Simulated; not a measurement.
Method: DFT PBE, scalar-relativistic, plane waves, PAW. Settings: cutoff 420 eV, Γ-centred meshes spaced at most about 0.3 Å⁻¹ (2π included), Gaussian smearing. No spin polarisation.

These are static total energies at zero pressure.

Two relaxed structures of ScCuC4N4:

1.

```xyz
10
Lattice="6.1525 0.0000 0.0000 0.0000 6.1525 0.0000 0.0000 0.0000 6.1525" Properties=species:S:1:pos:R:3 pbc="T T T"
Sc    0.0000    0.0000    0.0000
Cu    3.0763    3.0763    3.0763
C     1.2823    1.2823    1.2823
C     1.2823    4.8702    4.8702
C     4.8702    1.2823    4.8702
C     4.8702    4.8702    1.2823
N     1.9572    1.9572    1.9572
N     1.9572    4.1953    4.1953
N     4.1953    1.9572    4.1953
N     4.1953    4.1953    1.9572
```

2.

```xyz
10
Lattice="5.9775 0.0000 0.0000 0.0000 5.9775 0.0000 0.0000 0.0000 5.9775" Properties=species:S:1:pos:R:3 pbc="T T T"
Sc    2.9888    2.9888    2.9888
Cu    0.0000    0.0000    0.0000
C     1.1082    1.1082    1.1082
C     1.1082    4.8693    4.8693
C     4.8693    1.1082    4.8693
C     4.8693    4.8693    1.1082
N     1.7890    1.7890    1.7890
N     1.7890    4.1885    4.1885
N     4.1885    1.7890    4.1885
N     4.1885    4.1885    1.7890
```

Task: Which placement of the atoms is lower in energy, and by how much?

Result: Cell 2 is lower, by 224 meV/atom. The two share one framework of sites and differ in which element sits where. Cell 1 has space group P-43m (No. 215), 23.3 Å³/atom and a gap of 1.65 eV on its mesh; cell 2 has space group P-43m (No. 215), 21.4 Å³/atom and a gap of 2.63 eV. The shortest distance is 1.17 Å (C–N) in cell 1 and 1.18 Å (C–N) in cell 2. The denser one is the lower, and pressure would at first widen the difference. In cell 1, around Sc lie 4 C at 2.22 Å; Cu has 4 N at 1.94 Å; C has 1 N at 1.17 Å and 1 Sc at 2.22 Å; around N lie 1 C at 1.17 Å and 1 Cu at 1.94 Å. In cell 2, around Sc lie 4 N at 2.08 Å; Cu is surrounded by 4 C at 1.92 Å; C has 1 N at 1.18 Å and 1 Cu at 1.92 Å; N has 1 C at 1.18 Å and 1 Sc at 2.08 Å. Both come from invented guesses.

Kohn–Sham gaps at this level usually fall short of measured ones. Cells relaxed within their symmetry can be saddle points.
